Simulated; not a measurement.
A free-standing Janus 2H monolayer of BaClI, relaxed with r2SCAN. The sheet's in-plane cell has a = 4.677 Å, b = 4.677 Å (γ = 120.0°), and its outermost atoms lie 3.73 Å apart along the normal. Ba is surrounded by 3 Cl at 3.12 Å and 3 I at 3.46 Å; Cl is surrounded by 3 Ba at 3.12 Å; I is surrounded by 3 Ba at 3.46 Å.

```xyz
3
Lattice="4.6771 0.0000 0.0000 -2.3385 4.0505 0.0000 0.0000 0.0000 32.2204" Properties=species:S:1:pos:R:3 pbc="T T F"
Ba    0.0000    2.7003    9.1988
Cl    2.3385    1.3502   10.7673
I     2.3385    1.3502    7.0339
```
Two periodic directions, a and b.

4 runs of the program on this cell differ in the functional (and in the settings that go with it). Levels are in eV from each run's valence top; v1 is the last filled band, c1 the first empty one.

Run A, mean stress 0.0 N/m (compression positive):
```tsv
point	v5	v3	v1	c1	c2	c3
Γ	-2.32	-0.35	0.00	5.61	6.59	6.96
M	-2.26	-1.13	-0.23	5.39	7.23	7.74
K	-2.37	-0.90	-0.28	5.63	7.06	8.07
```

Run B, mean stress +0.1 N/m (compression positive):
```tsv
point	v5	v3	v1	c1	c2	c3
Γ	-1.94	-0.28	0.00	3.98	4.81	5.15
M	-1.89	-1.00	-0.20	3.74	5.44	5.89
K	-1.99	-0.80	-0.22	3.95	5.24	6.18
```

Run C, mean stress 0.0 N/m (compression positive):
```tsv
point	v5	v3	v1	c1	c2	c3
Γ	-2.21	-0.32	0.00	4.97	5.95	6.26
M	-2.15	-1.07	-0.22	4.65	6.58	7.07
K	-2.25	-0.86	-0.25	4.85	6.38	7.41
```

Run D, mean stress 0.0 N/m (compression positive):
```tsv
point	v5	v3	v1	c1	c2	c3
Γ	-2.07	-0.29	0.00	4.40	5.33	5.61
M	-2.02	-1.02	-0.20	4.06	5.95	6.42
K	-2.11	-0.82	-0.23	4.25	5.72	6.75
```

Task: Match the runs to PBE, r2SCAN, r2SCANh, PBE0.

Result: A is PBE0, B is PBE, C is r2SCANh, D is r2SCAN. In order of the gap: PBE 3.74, r2SCAN 4.06, r2SCANh 4.65, PBE0 5.39 eV.

Note: simulated data, non-magnetic, for a generated structure that need not be the stable one.

No spin-orbit coupling is included; it can move band edges with weight on the heavy atoms by tenths of an eV.

The stress of a hybrid is loosely converged in these runs.

For some runs the program warns that the potential is rough where the density is thin, which bears on empty states near the vacuum.

Wall-clock times with 3 atoms in the input: PBE band structure, 6.7 s; r2SCAN single point, 10 s; PBE relaxation, 16 s; r2SCAN relaxation, 38 s; PBE0 single point, 5.3 min; r2SCANh single point, 5.9 min. They ran on 4 threads of Arm Neoverse V2. Launch command: `dft run input.yaml --threads 4 --pin off --max-ram 5529MiB --backend cpu --events-out ev --progress --plain --runs-dir out`. This isn't a like-for-like benchmark. The hosts were shared, so the times are rough. The program was a development build.
